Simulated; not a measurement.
**Calculated with an electronic-structure code: Rb$_{2}$O, settings compared**

input.yaml:

```yaml
crystal:
  lattice:
    - [0.0, 3.457462, 3.457462]
    - [3.457462, 0.0, 3.457462]
    - [3.457462, 3.457462, 0.0]
  atoms:
    - { symbol: O, position: [0.0, 0.0, 0.0] }
    - { symbol: Rb, position: [0.25, 0.25, 0.25] }
    - { symbol: Rb, position: [0.75, 0.75, 0.75] }
  symmetry: { tolerance: 0.0003 }
kpoints:
  mp_grid: { grid: [5, 5, 5], shift: [0, 0, 0] }
magnetization:
  spin_polarized: false
scf:
  occupations: { method: fermi_dirac }
hamiltonian:
  pseudopotentials: { kind: paw }
  xc: pbe
basis:
  ecutwfc: 420
output:
  forces: true
  stress: true
  eigenvalues: true
  write_density: true
  write_potential: true
  elf: true
  volumetric_format: npy
```

Launch command:

```bash
dft run input.yaml --threads 1 --pin off --max-ram 2560MiB --backend cpu --events-out ev --progress --plain --runs-dir out
```

Origin of the cell: a known structure type with other elements, at an estimated volume, so it need not be a known compound.

The smearing width isn't typed, so it takes its default of 0.1 eV.

Output of this run (shortened):

```
Pseudopotentials: kind: paw
Pseudopotential: O, paw, valence charge 6, recommended cutoff 420 eV (normal), O.paw
Pseudopotential: Rb, paw, valence charge 9, recommended cutoff 420 eV (normal), Rb.paw
Functional definition: PBE
  exchange = pbe_x(kappa = kappa, mu = beta*pi^2/3)
  correlation = pbe_c(beta = beta)
Crystal: 3 atoms, lattice volume = 82.661 Å³
Basis set: ecut = 420 eV, 1639 PW (Γ), exchange–correlation on 72×72×72 points (8 copies of the dense FFT grid, shifted against one another)
Bands: 16, of which v1, the nominal top of the filled ones, is band 12 counted from 1 (11 counted from 0)
Symmetry: 48 space group operations
Space group: Fm-3m (ITA 225), of the structure as read, at distance tolerance 1.3e-3 Å
k-points: 10 of 125
[… 4 lines left out …]
Initial density: superposition of atomic densities (neutral atoms: chi_scale 0, normalization atom), corrected by the library's trained network
Functional: x = pbe(κ = 0.804, μ = 0.219515), c = pbe(β = 0.066725)
SCF iter   1: F=—  HF=-7102.346380 eV  Δρ=6.68e-4  dr2=3.35e-4
SCF iter   2: F=—  HF=-7102.347540 eV  Δρ=4.52e-4  dr2=1.66e-4
SCF iter   3: F=—  HF=-7102.347747 eV  Δρ=5.15e-4  dr2=2.17e-4
SCF iter   4: F=—  HF=-7102.347753 eV  Δρ=2.96e-4  dr2=8.27e-5
SCF iter   5: F=—  HF=-7102.347750 eV  Δρ=7.00e-5  dr2=4.74e-6
SCF iter   6: F=—  HF=-7102.347758 eV  Δρ=1.60e-5  dr2=2.86e-7
SCF iter   7: F=-7102.347758 eV  HF=-7102.347758 eV  Δρ=8.52e-6  dr2=7.22e-8
SCF 1 converged in 7 iterations: F = -7102.347758 eV  dr2 = 7.22e-8
SCF converged after 7 iterations
Free energy (F): -7102.347758 eV
Harris-Foulkes:  -7102.347758 eV  (|F-HF|=3.52e-8)
Internal energy: -7102.347419 eV  (E = F + TS)
E sigma→0 (E₀):  -7102.347589 eV
Entropy (-TS):   -0.000339 eV (-0.113 meV/atom)
Fermi energy:    6.162819 eV
--- Per-component energies (eV) ---
  E_band       = -139.907275
  E_kinetic    = 559.655016
  E_local      = -1419.027531  (includes V_loc(G=0)·N_el)
  E_nonlocal   = 394.260727
  E_hartree    = 401.950604
  E_xc         = -336.814653
  E_vxc        = -370.406797  (∫ρ·V_xc dr)
  E_paw        = -5393.004249  (= ΣΔE_a)
  E_vpaw       = -108.283271  (= ΣTr[D̂ρ^β])
  E_aug_tail   = 0.002331  (compensation charges beyond the density's cutoff)
  E_ewald      = -1309.369664
  E_smearing   = -0.000339  (= −TS)
  Σ components = -7102.347758   (vs F -7102.347758, Δ=0.00e0)
--- Forces (eV/Å), atoms counted from 1 ---
  atom   1  O     -0.000000     0.000000     0.000000
  atom   2  Rb     0.000000     0.000000     0.000000
  atom   3  Rb     0.000000    -0.000000     0.000000
  max |Σ_I F_I| component: 6.48e-17 eV/Å
--- Stress (GPa, compression-positive) ---
       -0.424788       0.000000      -0.000000
       -0.000000      -0.424788      -0.000000
       -0.000000       0.000000      -0.424788
  P = ⅓ Tr σ = -0.4248 GPa (-4.248 kbar)
```

The same input was run again with these changes:

1. `basis.ecutwfc` 420 → "600 eV"; `scf.algorithm` default → density_mixing
2. `scf.lower_state_search` default → standard; `hamiltonian.xc` pbe → pbesol
3. `scf.occupations.width` default → 0.15; `crystal.symmetry` { tolerance: 0.0003 } → { detect: false }
4. `scf.occupations` { method: fermi_dirac } → { method: gaussian, width: 5.0 }; `scf.max_iter` default → 80

| run | end | SCF iterations | P (GPa) | max force component (eV/Å) | moment (μB) | ΔE(σ→0) (meV/atom) |
| --- | --- | --- | --- | --- | --- | --- |
| base | converged | 7 | -0.42 | 0.000 | – | 0 |
| 1 | converged | 7 | -0.42 | 0.000 | – | -2.03 |
| 2 | converged | 7 | -2.13 | 0.000 | – | – |
| 3 | converged | 7 | -0.41 | 0.000 | – | 0.36 |
| 4 | converged | 8 | 7.95 | 0.000 | – | 187.72 |

Energies are compared only where functional, datasets, charge and starting cell are the same.

Not properties of the system: run 4 (a smearing of electronvolts).

Run 4: the k mesh is coarse if the cell is a metal; wide smearing.

Time of the base run: 1.7 s on 1 thread of Intel(R) Xeon(R) Platinum 8175M CPU @ 2.50GHz (Skylake/Cascade Lake), with other jobs on the host, peak memory 0.41 GiB, from the program's own first density.
